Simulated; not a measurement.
Input and command of a plane-wave DFT calculation:

```yaml
crystal:
  lattice:
    - [4.3073814528, 0.0, 0.0]
    - [0.0, 4.3073814528, 0.0]
    - [0.0, 0.0, 4.3073814528]
  atoms:
    - { symbol: Zr, position: [0.5, 0.0, 0.0] }
    - { symbol: Zr, position: [0.0, 0.5, 0.0] }
    - { symbol: Zr, position: [0.0, 0.0, 0.5] }
    - { symbol: Ti, position: [0.0, 0.0, 0.0] }
basis:
  ecutwfc: 420
kpoints:
  mp_grid: { grid: [4, 4, 4] }
hamiltonian:
  xc: pbe
scf:
  occupations: { method: gaussian, width: 0.1 }
  lower_state_search: "off"
output:
  forces: true
  stress: true
  eigenvalues: true
```

```bash
dft run input.yaml --threads 1 --pin off --max-ram 2560MiB --backend cpu --events-out ev --progress --plain --runs-dir out
```

Processor: Intel(R) Xeon(R) Platinum 8488C (Sapphire Rapids), 1 thread, on a host shared with other jobs.

Task: Estimate time, memory and problem size.

Result: About 2.1 s on 1 thread of Intel(R) Xeon(R) Platinum 8488C (Sapphire Rapids), on a shared host, peak memory 0.38 GiB. It solves 29 bands at 10 k points (the mesh reduced by the symmetry that the task leaves, which can be less than the crystal's) with about 1551 plane waves, in 8 SCF iterations.
